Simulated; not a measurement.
Theory: DFT PBE, scalar-relativistic, plane waves, PAW. Cutoff 420 eV, Γ-centred meshes of about 0.25 Å⁻¹ or finer for metals and 0.3 Å⁻¹ for insulators (2π included), Gaussian smearing. No spin polarisation.

Relaxed structures of ZrNbTe3, with energies over the first row. Coordination counts Te atoms around Nb and Zr (those within 1.25 times the shortest such distance or 1.15 times the sum of covalent radii, 1.27 where that leaves under three).

```json
{"#": "1", "form": "P2_1/m", "sites": "Zr 2e; Nb 2e; Te 2e, 2e, 2e", "V (Å³/atom)": "26.7", "coordination": "Zr 6, Nb 6", "ΔE (meV/atom)": "0"}
{"#": "2", "form": "P3m1", "sites": "Zr 1a; Nb 1c; Te 1b, 1c, 1b", "V (Å³/atom)": "27.1", "coordination": "Zr 6, Nb 6", "ΔE (meV/atom)": "130"}
```

A further structure, relaxed alike:

```cif
data_structure
_symmetry_space_group_name_H-M 'P2_1/m'
_symmetry_Int_Tables_number 11
_cell_length_a 7.2155
_cell_length_b 3.7580
_cell_length_c 10.0573
_cell_angle_alpha 90.000
_cell_angle_beta 105.253
_cell_angle_gamma 90.000
_cell_volume 263.10
loop_
_atom_site_label
_atom_site_type_symbol
_atom_site_symmetry_multiplicity
_atom_site_Wyckoff_symbol
_atom_site_fract_x
_atom_site_fract_y
_atom_site_fract_z
_atom_site_occupancy
Zr1 Zr 2 e 0.77485 0.25000 0.50077 1
Nb1 Nb 2 e 0.60781 0.25000 0.12497 1
Te1 Te 2 e 0.22105 0.25000 0.00929 1
Te2 Te 2 e 0.50817 0.75000 0.31962 1
Te3 Te 2 e 0.00112 0.25000 0.30371 1
```

Question: Where does it fall in the ranking, and at what energy?

Answer: It is the lowest, 27 meV/atom below row 1, with space group P2_1/m (No. 11) and 26.3 Å³/atom. Counting Te atoms around Nb and Zr, this cell and row 1 both have Zr 6, Nb 6. Zr is surrounded by 6 Te at 2.88–3.06 Å and 1 Nb at 3.65 Å; Nb is surrounded by 6 Te at 2.73–2.94 Å, 2 Nb at 3.20 Å and 1 Zr at 3.65 Å; around Te on its first site lie 3 Nb at 2.73–2.79 Å; Te on its second site is surrounded by 2 Nb at 2.94 Å and 3 Zr at 2.95–3.06 Å; 1 more site not described.

The k mesh leaves some 4 meV/atom of noise in the energy of each metallic cell. No dispersion correction is applied, so the spacing and binding between layers, chains or molecules are poorly described (P3m1), and this can change margins and order among such cells. These runs have no spin–orbit coupling, which can matter for Te. Trial moments fell under 0.15 μB along the way in P2_1/m and P3m1; another start might hold them. With atoms moved at random, row 1 and the further cell came back. Row 2 had no clear such test and can be a saddle point. Some structure types and database cells were kept out of the candidates from the start, so a known form may be missing.

Wall time of the runs, where recorded: PBE single point (3 runs, 5 to 10 atoms), 16 to 53 s each on one thread; PBE cell relaxation (3 runs, 5 to 10 atoms), 97 s to 4 min each on one thread; PBE phonon run, 21 min on 3 threads. They ran on Intel Xeon 6975P-C (Granite Rapids). Launch command of the longest: `dft run input.yaml --threads 3 --pin off --max-ram 7680MiB --backend cpu --events-out ev --progress --plain --runs-dir out`. Each time covers all that its run computed. The hosts were shared with other jobs. The program was a development build.
